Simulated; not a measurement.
**SrHfN2: the cell at several levels of theory**

An exercise on one series of results from a longer session: the logs are not shown, and one member is left open.

Program: an electronic-structure code. PAW datasets, plane waves, zero pressure. All values are calculated for a non-magnetic cell, which may be hypothetical.

## Starting point

This is the cell as the run starts from it, not yet at rest; its lengths are not the crystal's.

Space group P3m1 (No. 156), trigonal; a = 3.899 Å, c = 6.367 Å in the conventional setting, 20.96 Å³ an atom. Sr has 4 N at 2.39 Å; Hf has 4 N at 2.39 Å; N has 3 Hf at 2.39 Å and 1 Sr at 2.39 Å; N has 3 Sr at 2.39 Å and 1 Hf at 2.39 Å.

Coordinates:

```
Sr Hf N
1.0
     3.89902    0.00000    0.00000
    -1.94951    3.37665    0.00000
     0.00000    0.00000    6.36709
Sr Hf N
1 1 2
Direct
  0.33333 0.66667 0.00000
  0.66667 0.33333 0.50000
  0.33333 0.66667 0.37500
  0.66667 0.33333 0.87500
```

Set-up of the first run:

File input.yaml:

```yaml
crystal:
  lattice:
    - [3.8990161229, 0.0, 0.0]
    - [-1.9495080615, 3.3766470122, 0.0]
    - [0.0, 0.0, 6.3670933287]
  atoms:
    - { symbol: Sr, position: [0.3333333333, 0.6666666667, 0.0] }
    - { symbol: Hf, position: [0.6666666667, 0.3333333333, 0.5] }
    - { symbol: "N", position: [0.3333333333, 0.6666666667, 0.375] }
    - { symbol: "N", position: [0.6666666667, 0.3333333333, 0.875] }
kpoints:
  mp_grid: { grid: [12, 12, 4] }
hamiltonian:
  xc: pbe
scf:
  occupations: { method: fermi_dirac, width: 0.02 }
relax:
  f_tol: 0.005
  cell: {}
```

Command:

```console
$ dft run input.yaml --threads 2 --pin off --max-ram 2211MiB --backend cpu --events-out ev --progress --plain --runs-dir out
```

Among the steps run: Relaxation with PBE; Relaxation with r2SCAN; PBEsol: cell and atoms; Relaxing with LDA; HSE06: cell and atoms.

One of the session's tables, all rows but one given; the rest of the session is left out.

```
 level  a (Å)  c (Å)  volume (Å³/atom)
   PBE  3.703  6.237            18.511
r2SCAN      ?      ?                 ?
PBEsol  3.660  6.157            17.861
   LDA  3.627  6.095            17.354
 HSE06  3.683  6.213            18.248
```

Q: Estimate the row for r2SCAN from the others.

The run gave: a (Å): 3.683; c (Å): 6.212; volume (Å³/atom): 18.239.

What this shows: The first relaxation changed the volume by -11.7 % from the start. LDA gives the smallest cell and PBE the largest; they differ by 6.7 % in volume, a mean of 2.2 % in length. The meshes differ: PBE 12×12×4, r2SCAN 12×12×4, PBEsol 12×12×4, LDA 12×12×4, HSE06 6×6×4.

Wall time of the runs with 4 atoms in the input: PBEsol relaxation, 52 s; LDA relaxation, 59 s; PBE relaxation, 94 s; r2SCAN relaxation, 1.9 min; HSE06 relaxation, 5.4 min. They ran on 2 threads of Arm Neoverse V1. Each time covers all that its run computed. The hosts were shared, so the times are rough. The program was a development build.
